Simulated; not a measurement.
The calculation used DFT PBE, scalar-relativistic, plane waves, PAW. All cells share a 420 eV cutoff and Γ-centred k meshes spaced about 0.3 Å⁻¹ or finer (0.25 for metals, 2π included). No spin polarisation in the final relaxations.

These are static total energies at zero pressure. All come from trial cells, and lower structures may exist.

Question: Order these relaxed structures of Si3Bi2Te2 by energy, lowest first, with the energy over the lowest of them.
A.

```cif
data_structure
_symmetry_space_group_name_H-M 'P-3m1'
_symmetry_Int_Tables_number 164
_cell_length_a 4.0375
_cell_length_b 4.0375
_cell_length_c 14.9327
_cell_angle_alpha 90.000
_cell_angle_beta 90.000
_cell_angle_gamma 120.000
_cell_volume 210.81
loop_
_atom_site_label
_atom_site_type_symbol
_atom_site_symmetry_multiplicity
_atom_site_Wyckoff_symbol
_atom_site_fract_x
_atom_site_fract_y
_atom_site_fract_z
_atom_site_occupancy
Si1 Si 2 c 0.00000 0.00000 0.42241 1
Si2 Si 1 a 0.00000 0.00000 0.00000 1
Bi1 Bi 2 d 0.33333 0.66667 0.66772 1
Te1 Te 2 d 0.33333 0.66667 0.10368 1
```

B.

```cif
data_structure
_symmetry_space_group_name_H-M 'R-3m:H'
_symmetry_Int_Tables_number 166
_cell_length_a 3.8227
_cell_length_b 3.8227
_cell_length_c 42.9448
_cell_angle_alpha 90.000
_cell_angle_beta 90.000
_cell_angle_gamma 120.000
_cell_volume 543.46
loop_
_atom_site_label
_atom_site_type_symbol
_atom_site_symmetry_multiplicity
_atom_site_Wyckoff_symbol
_atom_site_fract_x
_atom_site_fract_y
_atom_site_fract_z
_atom_site_occupancy
Si1 Si 3 a 0.00000 0.00000 0.00000 1
Si2 Si 6 c 0.33333 0.66667 0.81982 1
Bi1 Bi 6 c 0.66667 0.33333 0.89193 1
Te1 Te 6 c 0.00000 0.00000 0.70446 1
```

C.

```cif
data_structure
_symmetry_space_group_name_H-M 'P-6m2'
_symmetry_Int_Tables_number 187
_cell_length_a 4.1483
_cell_length_b 4.1483
_cell_length_c 13.4620
_cell_angle_alpha 90.000
_cell_angle_beta 90.000
_cell_angle_gamma 120.000
_cell_volume 200.62
loop_
_atom_site_label
_atom_site_type_symbol
_atom_site_symmetry_multiplicity
_atom_site_Wyckoff_symbol
_atom_site_fract_x
_atom_site_fract_y
_atom_site_fract_z
_atom_site_occupancy
Si1 Si 2 g 0.00000 0.00000 0.58588 1
Si2 Si 1 a 0.00000 0.00000 0.00000 1
Bi1 Bi 2 i 0.66667 0.33333 0.68492 1
Te1 Te 2 h 0.33333 0.66667 0.12828 1
```

Answer: A (0 meV/atom), B (17 meV/atom), C (110 meV/atom). Forms: A P-3m1; B R-3m; C P-6m2. Counting Bi or Si atoms around Te (for each partner element, those within 1.25 times its shortest distance or 1.15 times the sum of covalent radii, where it is the nearest in units of that sum or under 1.3; the shortest distance is added where it exceeds 1.18 times the sum of covalent radii): A has Te 3; B has Te 3; C has Te 6 from 3.0 Å. A holds Si–Si pairs (shortest 2.32 Å); B holds Si–Si nets (shortest 2.49 Å); C holds Si–Si pairs (shortest 2.31 Å). Even the lowest lies +0.19 eV/atom against the elements.

No dispersion correction is applied, so the spacing and binding between layers, chains or molecules are poorly described (P-3m1, R-3m), and this can change margins and order among such cells. These runs have no spin–orbit coupling, which can matter for Bi and Te. With atoms moved at random, P-3m1 came back. Without a clear test, and held by symmetry: R-3m and P-6m2.

Some candidate types were left out of the draw beforehand, so a known form may be missing.

Run times: 6 of the runs behind this (PBE cell relaxation; inputs of 7 atoms) needed 32 s to 13 min of wall time each (median 1.8 min), on one thread of Intel Xeon Platinum 8488C (Sapphire Rapids). Launch command: `dft run input.yaml --threads 1 --pin off --max-ram 2560MiB --backend cpu --events-out ev --progress --plain --runs-dir out`. The hosts were shared with other jobs. The program was a development build.
